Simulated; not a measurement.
# A series in volume per atom on SnO2

All results are calculated (development build). Equation of state of a cubic crystal from periodic Kohn-Sham density functional theory without spin; pressure corrected for the finite basis.

Cell of the first row (space group Fm-3m, No. 225):
```
SnO2
1.0
      0.0000     2.5189     2.5189
      2.5189     0.0000     2.5189
      2.5189     2.5189     0.0000
Sn O
1 2
Direct
  0.00000 0.00000 0.00000
  0.25000 0.25000 0.25000
  0.75000 0.75000 0.75000
```

Settings of every row: formula SnO2; structure type fluorite; functional PBE; spin treatment none; k mesh 19x19x19; occupation method fermi-dirac; occupation width 0.061225619 eV; wave cutoff 420 eV; datasets soft-1 PAW; density cutoff ratio 4.

Limits: a cubic model structure, not a phase known at ambient conditions.

```
row  volume per atom (Å³)  energy above lowest point (meV/atom)  pressure (GPa)
  1                10.655                                 26.34          13.307
  2                10.882                                 11.12           8.296
  3                11.109                                   2.6           3.843
  4                11.335                                     0          -0.095
  5                11.562                                  2.65          -3.572
  6                11.789                                     ?               ?
  7                12.016                                 21.38          -9.448
```

Question: what energy above lowest point and pressure should row 6 give?

Worked fit of energy above lowest point. Take u = (V_r/V)^(2/3) − 1 with V_r = 11.222 Å³ an atom, which is twice the finite (Eulerian) strain; such expansions in the strain, on which the Birch-Murnaghan equation of state is built, carry the rest volume and the bulk modulus. The shown rows have u = 0.03517, 0.02072, 0.00677, -0.00666, -0.0197, -0.04455. Least squares give energy above lowest point = 0.61 + 191.05 × u + 15097.8 × u² + 7725 × u³ meV/atom; a parabola predicts inner rows, each left out in turn, worse (root mean square 0.15 against 0.007 meV/atom). All shown rows lie on it to the printed digit. Its lowest point lies at u = -0.0064, or V = 11.33 Å³ an atom, and the curvature there gives the bulk modulus at fixed shape and fractions, B = (4/9)(1 + u)² E″(u)/V = 186 GPa. The withheld row has u = -0.03233, so the fit gives 0.61 + 191.05 × (-0.03233) + 15097.8 × (-0.03233)² + 7725 × (-0.03233)³ = 9.95 meV/atom.

The calculation gave 9.93 meV/atom. The fit lies 0.02 meV/atom (0.076 % of the column's range) above it; its largest miss of a shown row is 0.00 meV/atom.

Worked fit of pressure. Take u = (V_r/V)^(2/3) − 1 with V_r = 11.222 Å³ an atom, which is twice the finite (Eulerian) strain; such expansions in the strain, on which the Birch-Murnaghan equation of state is built, carry the rest volume and the bulk modulus. The shown rows have u = 0.03517, 0.02072, 0.00677, -0.00666, -0.0197, -0.04455. Least squares give pressure = 1.827 + 293.757 × u + 918.39 × u² GPa; a straight line predicts inner rows, each left out in turn, worse (root mean square 0.58 against 0.028 GPa). The rows lie off it by 0.013, -0.012, -0.015, -0.006, 0.032, -0.011 (root mean square 0.017 GPa). The pressure vanishes at u = -0.0063, or V = 11.33 Å³ an atom, and there the bulk modulus at fixed shape and fractions is B = −V dP/dV = (2/3)(1 + u) dP/du = 187 GPa. The withheld row has u = -0.03233, so the fit gives 1.827 + 293.757 × (-0.03233) + 918.39 × (-0.03233)² = -6.710 GPa.

The calculation gave -6.675 GPa. The fit lies 0.035 GPa (0.15 % of the column's range) below it; its largest miss of a shown row is 0.032 GPa.
